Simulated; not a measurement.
## Gd2TeO2: relax at fixed volume, rPW86-PBE + rVV10 +U (Gd: 6.0 eV), ferromagnetic start (computed with an electronic-structure code, plane waves, PAW)

```
Gd O Te
1.0
    -1.97893    1.97893    6.27913
     1.97893   -1.97893    6.27913
     1.97893    1.97893   -6.27913
Gd O Te
2 2 1
Direct
  0.34003 0.34003 0.00000
  0.65997 0.65997 0.00000
  0.75000 0.25000 0.50000
  0.25000 0.75000 0.50000
  0.00000 0.00000 0.00000
```

Launched as:

```bash
dft run input.yaml --threads 8 --pin off --max-ram 12288MiB --backend cpu --events-out ev --progress --plain --runs-dir out
```

The input:

```yaml
crystal:
  lattice:
    - [-1.9789259747, 1.9789259747, 6.2791293678]
    - [1.9789259747, -1.9789259747, 6.2791293678]
    - [1.9789259747, 1.9789259747, -6.2791293678]
  atoms:
    - { symbol: Gd, position: [0.3400269986, 0.3400269986, 0.0], spin: 7.54 }
    - { symbol: Gd, position: [0.6599730014, 0.6599730014, 0.0], spin: 7.54 }
    - { symbol: O, position: [0.75, 0.25, 0.5] }
    - { symbol: O, position: [0.25, 0.75, 0.5] }
    - { symbol: Te, position: [0.0, 0.0, 0.0] }
basis:
  ecutwfc: 420
  ecutrho_ratio: 4
kpoints:
  mp_grid: { grid: [8, 8, 8] }
hamiltonian:
  xc: { exchange: rpw86, correlation: pbe }
  dispersion: rvv10
  hubbard: { sites: [{ species: Gd, l: f, u_eff: 6.0 }] }
scf:
  occupations: { method: gaussian, width: 0.05 }
  lower_state_search: "off"
output:
  forces: true
  stress: true
  eigenvalues: true
  populations: true
magnetization:
  spin_polarized: true
relax:
  f_tol: 0.02
  max_steps: 40
  cell: { stress_tol: 0.2, fix: [volume] }
checkpoint:
  read: start.run
  write: ck
  compress: false
  write_wavefunctions: false
  write_every: 100000
```

start.run holds the converged state of an earlier run of the same cell (PBE +U (Gd: 6.0 eV), ferromagnetic start, 8×8×8 mesh).

Output (shortened):

```
Warning: checkpoint.read: hamiltonian.xc differs: saved pbe, current {"exchange":"rpw86","correlation":"pbe","exx":null}; the SCF iterates under this deck's functional from the saved state
Warning: checkpoint.read: nonlocal correlation: the saved state records none, this deck's functional has rvv10 on all electrons (hamiltonian.pseudopotentials.all_electron_dispersion); the SCF iterates under this deck's functional from the saved state
Gd: projections on atomic orbitals take those of the free atom [Kr 4d10] 4f7 5s2 5p6 5d1 6s2, of charge +0.00 (hamiltonian.pseudopotentials.projection_atoms); the dataset's partial waves leave at most 2.5e-4 of an orbital's norm unspanned inside its sphere
[…]
  atom   2  Gd     0.00000000     0.00000000    -0.00043570
  atom   3  O     -0.00000000     0.00000000     0.00000000
  atom   4  O      0.00000000     0.00000000    -0.00000000
  atom   5  Te     0.00000000    -0.00000000     0.00000000
--- Stress (GPa, compression-positive) ---
        3.023458       0.000000       0.000000
        0.000000       3.023458       0.000000
        0.000000       0.000000       2.997844
  P = ⅓ Tr σ = 3.0149 GPa (30.149 kbar)
--- Relaxed structure (3 steps of the walk, 2 accepted, 1 SCFs on fresh bases) ---
  F+E_penalty+E_count = -26959.75731186 eV   max|allowed force component| = 4.357e-4 eV/Å   (the final SCF, on the basis selected at the relaxed cell)
  cell:  # Å, volume = 98.3600 Å³
    - [-1.9829196267900946, 1.9829196267900946, 6.253862175663777]
    - [1.9829196267900946, -1.9829196267900946, 6.253862175663777]
    - [1.9829196267900946, 1.9829196267900946, -6.253862175663777]
  atoms:
    - { symbol: Gd, position: [0.34107152860284584, 0.34107152860284584, -3.7508793237686175e-37] }
    - { symbol: Gd, position: [0.6589284713971544, 0.6589284713971544, 1.1100929531958617e-36] }
    - { symbol: O, position: [0.75, 0.25000000000000006, 0.5] }
    - { symbol: O, position: [0.25000000000000006, 0.75, 0.5] }
    - { symbol: Te, position: [3.6196455979269163e-37, 1.217333526002105e-36, 1.3875985451841591e-36] }
--- Löwdin populations: 5 sites ---
  site symbol       q [e]    m [muB]
     0     Gd     17.1631     7.0538
     1     Gd     17.1631     7.0538
     2      O      6.5947    -0.0291
     3      O      6.5947    -0.0291
     4     Te     16.3775    -0.0543
  spilling = 0.001668 (of n_electrons = 64.000000)
```

In short: gap on the mesh 1.10 eV; pressure 3.0 GPa; largest spin moment of an atom 6.84 μB, counted in the atom's sphere (Löwdin populations divide the density otherwise); final cell a = 6.854 Å, b = 6.854 Å, c = 6.854 Å, α = 146.37°, β = 146.37°, γ = 48.30°; this cell is the start of a search for zero pressure at this level, not its equilibrium.

Time: 64 s on 8 threads of Intel(R) Xeon(R) Processor @ 2.50GHz (Skylake/Cascade Lake), on a shared host, peak memory 1.1 GiB, from a saved state.

Caveats: not tested for a lower state; only parallel moments were run, and the real order may differ; spin–orbit coupling is left out; state of the open shells carried from another run; the cell was built on a prototype listed for this compound, which may not be its ambient form.
